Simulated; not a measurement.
**antiNiAs-structured ScTe**

The computed numbers are results of PBE, scalar-relativistic (no spin polarisation) in a plane-wave PAW code at 420 eV, Γ-centred 10×10×6 mesh, 0.05 eV Gaussian smearing; PAW files: the program's generated set soft_2.

```cif
data_structure
_symmetry_space_group_name_H-M 'P 1'
_symmetry_Int_Tables_number 1
_cell_length_a 3.9866
_cell_length_b 3.9866
_cell_length_c 7.4970
_cell_angle_alpha 90.000
_cell_angle_beta 90.000
_cell_angle_gamma 120.000
_cell_volume 103.19
loop_
_atom_site_label
_atom_site_type_symbol
_atom_site_fract_x
_atom_site_fract_y
_atom_site_fract_z
_atom_site_occupancy
Sc1 Sc 0.33333 0.66667 0.25000 1
Sc2 Sc 0.66667 0.33333 0.75000 1
Te1 Te 0.00000 0.00000 0.00000 1
Te2 Te 0.00000 0.00000 0.50000 1
```

The compound is reported in the structure type of the start.

The geometry was relaxed with PBE and stays fixed; the gap of the first row includes a band path, the others are on their meshes. A negative pressure means that the level wants a smaller cell.

| level | k-mesh | gap (eV) | P (GPa) | rough cost (core-min) |
| --- | --- | --- | --- | --- |
| PBE | 10×10×6 | metal | 0.0 | – |
| LDA | 10×10×6 | metal | -4.9 | 0.23 |
| r²SCAN | 10×10×6, 500 eV | metal | -0.2 | 0.7 |

Problem. What do the gap and the pressure become under PBE with spin–orbit coupling (10×10×6)?

Solution. Gap zero (metallic), pressure 0.0 GPa; cost of the order of 2.2 core-minutes.

Problem. And under PBEsol (10×10×6): gap, pressure?

Solution. Gap zero (metallic), pressure -2.9 GPa; cost roughly 15 core-seconds.

**Reading the ladder.**

To first order a pressure P at this geometry moves the equilibrium volume by ΔV/V ≈ P/B0, with B0 = 62 GPa from PBE's equation of state: r²SCAN −0.20/61.9 = −0.3 %, about 25.7 Å³/atom; PBEsol −2.87/61.9 = −4.6 %, about 24.6 Å³/atom; LDA −4.86/61.9 = −7.9 %, about 23.8 Å³/atom (from 25.80). These are estimates, not relaxations, and those over 6 % overshoot where the cell shrinks, since it stiffens.

The pressures rise from LDA over PBEsol to PBE. The gradient terms favour an uneven density and so weaken the binding; PBEsol's are smaller than PBE's, and LDA has none.

Pressures are a third of the stress tensor's trace; costs are rough, on shared cores (Arm Neoverse V1).
